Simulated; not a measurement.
# GePd under strain: ¹⁰⁵Pd nuclear quadrupole resonance

Cell: a structure deposited in the COD, relaxed with PBE at fixed cell and then changed (z compressed by 1 %, ions relaxed).

```
CELL_PARAMETERS angstrom
5.78200 0.00000 0.00000
0.00000 3.48100 0.00000
0.00000 0.00000 6.19641
ATOMIC_POSITIONS crystal
Ge 0.81746 0.75000 0.57615
Ge 0.18254 0.25000 0.42385
Ge 0.68254 0.25000 0.07615
Ge 0.31746 0.75000 0.92385
Pd 0.99308 0.75000 0.18807
Pd 0.00692 0.25000 0.81193
Pd 0.50692 0.25000 0.68807
Pd 0.49308 0.75000 0.31193
```

Sites (sets of like atoms) are named by element and the number of their first atom in this list.

All values are calculated (DFT, PBE, plane waves and PAW, scalar-relativistic, 420 eV cutoff, Γ-centred 8×13×8 k-points, Fermi–Dirac smearing 0.05 eV), not measured.

¹⁰⁵Pd: I = 5/2, Q = 660.0 mb (year-2017 value). Static lattice, zero field.

Task: At which frequencies do the ¹⁰⁵Pd NQR lines lie?

Result: For I = 5/2 and η = 0 the lines are 3|C_Q|/20 and twice that; η pulls their ratio below 2. At large η the states mix, and weaker lines appear at sums of the main ones; lines under 5 % of the strongest are left out.

```json
{"site": "Pd", "atoms": "5, 6, 7, 8", "V_zz (10²¹ V/m²)": "-2.07", "C_Q (MHz)": "-33.1", "η": "0.81", "line frequencies (MHz)": "7.70, 9.02, 16.7"}
```

With no gap above 0.1 eV, as in a metal, the gradients can converge slowly in k. Without spin–orbit coupling (the program notes it for Pd) the gradients can shift by some per cent, and by up to a factor of two, as the program warns. With these PAW files V_zz is typically within 2 to 3 % of all-electron values, but misses above 10 % occur on Pd. At this changed cell the PBE pressure is 9 GPa.

Run time: the run behind this (8 atoms in its input) took 2 min (wall time) on one thread of Intel Xeon Platinum 8488C (Sapphire Rapids), with a peak memory of 1.5 GiB. Command: `dft run input.yaml --threads 1 --pin off --max-ram 3072MiB --backend cpu --events-out ev --progress --plain --runs-dir out`. The host was shared, and the program was a development build.
